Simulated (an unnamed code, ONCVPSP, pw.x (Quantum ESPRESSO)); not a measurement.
**pw.x on bcc Mo: one setting changed**

Potential: optimised norm-conserving Vanderbilt (ONCV), ONCVPSP 4.0.1, LDA (Perdew-Wang 92); core [Ar] 3d10, reference 4s2 4p6 4d6; waves: 4s: rc 1.85 bohr, ncon 4, nbas 9, qcut 3.3 1/bohr, 2 projectors, debl 3.9 Ha; 4p: rc 1.85 bohr, ncon 4, nbas 8, qcut 8.1 1/bohr, 2 projectors, debl 2.6 Ha; 4d: rc 2.15 bohr, ncon 4, nbas 8, qcut 6.5 1/bohr, 2 projectors, debl 3.4 Ha; local part: polynomial inside 1.70 bohr (lpopt 5, dvloc0 3 Ha); core correction: Teter function, fcfact 5, rcfact 1.4.

The reference run (k-mesh 15³, cutoffs 70/280 Ry, Fermi–Dirac 0.01 Ry, mixing_beta 0.4, conv_thr 1e-9, no spin) gives 2.38 GPa at 15.067 Å³/atom, where all-electron LAPW gives 0.24 GPa. This run, with its own iteration cap, changes degauss to 1e-05, a wrong or extreme entry chosen on purpose.

```
&control
  calculation='scf', prefix='x', pseudo_dir='./', outdir='./tmp', tstress=.true., disk_io='none'
/
&system
  ibrav=0, nat=1, ntyp=1, ecutwfc=70, ecutrho=280, nbnd=15,
  occupations='smearing', smearing='fd', degauss=1e-05
/
&electrons
  conv_thr=1e-09, mixing_beta=0.4, electron_maxstep=70
/
ATOMIC_SPECIES
Mo 1.0 Mo.UPF
CELL_PARAMETERS angstrom
  -1.55592598 1.55592598 1.55592598
  1.55592598 -1.55592598 1.55592598
  1.55592598 1.55592598 -1.55592598
ATOMIC_POSITIONS crystal
Mo 0.0000 0.0000 0.0000
K_POINTS automatic
15 15 15 0 0 0
```

```bash
pw.x < Mo.scf.in > Mo.scf.out
```

How does the run end?

It converges in 8 iterations; the free energy moves by +21.5 meV/atom and the pressure by +0.16 GPa. With next to no smearing the run approaches the zero-width result on this mesh, which converges more slowly with k-points.

```
Message from routine setup:
     using ibrav=0 with symmetry is DISCOURAGED, use correct ibrav instead
     lattice parameter (alat)  =       5.0927  a.u.
     unit-cell volume          =     101.6772 (a.u.)^3
     number of electrons       =        14.00
     number of Kohn-Sham states=           15
     kinetic-energy cutoff     =      70.0000  Ry
     charge density cutoff     =     280.0000  Ry
     scf convergence threshold =      1.0E-09
     Exchange-correlation= SLA  PW   NOGX NOGC
     number of k points=   120  Fermi-Dirac smearing, width (Ry)=  0.0000
     iteration #  1     ecut=    70.00 Ry     beta= 0.40
     total energy              =    -146.86544011 Ry
     estimated scf accuracy    <       0.19420569 Ry
     iteration #  2     ecut=    70.00 Ry     beta= 0.40
     total energy              =    -146.87241389 Ry
     estimated scf accuracy    <       0.02193557 Ry
     iteration #  3     ecut=    70.00 Ry     beta= 0.40
     total energy              =    -146.87434981 Ry
     estimated scf accuracy    <       0.00151064 Ry
     iteration #  4     ecut=    70.00 Ry     beta= 0.40
     total energy              =    -146.87447535 Ry
     estimated scf accuracy    <       0.00003472 Ry
     iteration #  5     ecut=    70.00 Ry     beta= 0.40
     total energy              =    -146.87447814 Ry
     estimated scf accuracy    <       0.00000261 Ry
     iteration #  6     ecut=    70.00 Ry     beta= 0.40
     total energy              =    -146.87447848 Ry
     estimated scf accuracy    <       0.00000003 Ry
     iteration #  7     ecut=    70.00 Ry     beta= 0.40
     total energy              =    -146.87447847 Ry
     estimated scf accuracy    <          9.6E-09 Ry
     iteration #  8     ecut=    70.00 Ry     beta= 0.40
     the Fermi energy is    21.7901 ev
!    total energy              =    -146.87447847 Ry
     estimated scf accuracy    <          1.6E-10 Ry
     smearing contrib. (-TS)   =      -0.00000010 Ry
     The total energy is F=E-TS. E is the sum of the following terms:
     one-electron contribution =     -16.55204580 Ry
     hartree contribution      =      17.91104795 Ry
     xc contribution           =     -26.93700224 Ry
     ewald contribution        =    -121.29647829 Ry
     convergence has been achieved in   8 iterations
          total   stress  (Ry/bohr**3)                   (kbar)     P=       25.45
     Message from routine punch:
     Nothing written, as per user request (disk_io='none')
```

The run took about 26 s on one core of a shared host (Intel(R) Xeon(R) Platinum 8259CL CPU @ 2.50GHz, 96 threads, 755 GiB, load 42).

The version of Quantum ESPRESSO was 7.5.
